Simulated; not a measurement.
## zincblende-structured RuAs

The computed numbers are results of r²SCAN, scalar-relativistic (no spin polarisation) in a plane-wave PAW code at 500 eV, Γ-centred 10×10×10 mesh, 0.05 eV Gaussian smearing. The datasets are the program's generated set soft_2.

```yaml
crystal:
  lattice:
    - [0.00000, 2.71495, 2.71495]
    - [2.71495, 0.00000, 2.71495]
    - [2.71495, 2.71495, 0.00000]
  atoms:
    - { symbol: Ru, position: [0.00000, 0.00000, 0.00000] }
    - { symbol: As, position: [0.25000, 0.25000, 0.25000] }
```

The start was a prototype's sites filled with these elements, not a measured cell.

The cell is relaxed to zero pressure at this level.

The cell has space group F-43m (read at 0.01 Å). In it the stress is 0.00, 0.00, 0.00, 0.00, 0.00, 0.00 GPa and the largest force component 0.000 eV/Å. Each change below starts from this cell, without further relaxation. Stress is in GPa, positive in compression, in the order xx, yy, zz, yz, xz, xy; energies are counted from the cell above and are free energies with the smearing's entropy, which match forces and stress in a metal.

**Question.** What happens when atom 2 (As) is moved by 0.02 Å along z?

**Answer.** The energy changes by 3.0 meV per cell, and the force on it along the shift is -0.298 eV/Å (−F/u = 14.89 eV/Å²). Stress: 0.05, 0.05, -0.01, 0.00, 0.00, -1.29.
| atom | Fx (eV/Å) | Fy | Fz |
| --- | --- | --- | --- |
| Ru1 | 0.000 | 0.000 | 0.298 |
| As2 | 0.000 | 0.000 | -0.298 |
In a harmonic crystal the energy would rise by −½F·u = ½ × 14.89 × 0.02² eV = 3.0 meV, which matches.

**Question.** What stress follows from an engineering strain of -2 % in xz, atoms carried along?

**Answer.** 0.05, 0.11, 0.05, 0.00, 1.76, 0.00 GPa; the energy changes by 4.4 meV per cell.
```
atom  Fx (eV/Å)      Fy     Fz
 Ru1      0.000  -0.321  0.000
 As2      0.000   0.321  0.000
```
The change of the stress over the strain gives a clamped-atom stiffness of about 88 GPa for this component.
In a harmonic crystal the energy would rise by V(½Cε² − σ₀ε), with σ₀ the stress of the unstrained cell, = 4.4 meV, which matches.

**Question.** All atoms and the cell are disturbed at random:
```
CELL_PARAMETERS angstrom
0.03719 2.68183 2.67174
2.72099 -0.01995 2.72888
2.74133 2.75931 -0.04029
ATOMIC_POSITIONS crystal
Ru 0.00130 0.98974 0.03760
As 0.24870 0.26026 0.21240
```
Give the energy change, the stress and the forces.

**Answer.** 508.4 meV per cell; stress 4.72, 2.82, 6.44, 11.02, 12.20, -0.33 GPa.
```tsv
atom	Fx (eV/Å)	Fy	Fz
Ru1	-2.319	-2.561	-0.510
As2	2.319	2.561	0.510
```

The cell is a metal with an odd number of electrons, and spin polarisation wasn't tried.

Run times: 4 timed runs behind this (r2SCAN single point; inputs of 2 atoms) needed 14 to 39 s of wall time each, on 2 threads of Arm Neoverse V1. Launch command: `dft run input.yaml --threads 2 --pin off --max-ram 2662MiB --backend cpu --events-out ev --progress --plain --runs-dir out`. The hosts were shared with other jobs. The program was a development build.
